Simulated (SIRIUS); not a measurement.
CuO:

```
Cu O
1.0
     0.00000    2.32725    2.32725
     2.32725    0.00000    2.32725
     2.32725    2.32725    0.00000
Cu O
1 1
Direct
  0.00000 0.00000 0.00000
  0.25000 0.25000 0.25000
```

Measurements of this composition are mostly on another form, of space group No. 15.

```yaml
Program: SIRIUS 7.10.0
Task: relaxation of cell and atoms
Functional: RPBE
Potentials_or_basis: PseudoDojo 0.4.1 PBE standard (scalar relativistic)
Cutoff: 1254 eV
Density_cutoff: 5016 eV
k_mesh: 5 × 5 × 5
Occupations: fermi-dirac, width 0.05 eV
Spin: no spin polarisation
```

At the start: pressure -5.4 GPa; volume 12.60 Å³/atom.

Q: How do energy, volume and symmetry change on relaxing?

A: Over 4 steps the energy falls by 10.8 meV/atom and the volume is 11.99 Å³/atom (-4.9 %); space group F-43m (No. 216, to 0.05 Å).

Step by step:
| step | energy change (eV) | largest force (eV/Å) | pressure (GPa) | volume (Å³) |
| --- | --- | --- | --- | --- |
| 1 | 0.0000 | 0.0000 | -5.40 | 25.21 |
| 2 | -0.0070 | 0.0000 | -4.51 | 24.98 |
| 3 | -0.0214 | 0.0000 | 0.36 | 23.91 |
| 4 | -0.0215 | 0.0000 | -0.02 | 23.98 |

Final structure:
```cif
data_structure
_symmetry_space_group_name_H-M 'P 1'
_symmetry_Int_Tables_number 1
_cell_length_a 3.2370
_cell_length_b 3.2370
_cell_length_c 3.2370
_cell_angle_alpha 60.000
_cell_angle_beta 60.000
_cell_angle_gamma 60.000
_cell_volume 23.98
loop_
_atom_site_label
_atom_site_type_symbol
_atom_site_fract_x
_atom_site_fract_y
_atom_site_fract_z
_atom_site_occupancy
Cu1 Cu 0.00000 0.00000 0.00000 1
O1 O 0.25000 0.25000 0.25000 1
```

Caveat: the k mesh is coarse (spacing up to 0.47 Å⁻¹), so the values aren't converged; the potentials were made for another functional, which shifts forces and pressure; an odd number of electrons without spin polarisation forces a metal; a magnetic or distorted state may lie lower; the run has no spin polarisation.

Cost: the RPBE cell relaxation behind this (2 atoms in its input) took 64 s (wall time) on one thread of Arm Neoverse V1. The host was shared with other jobs, which can slow a run.
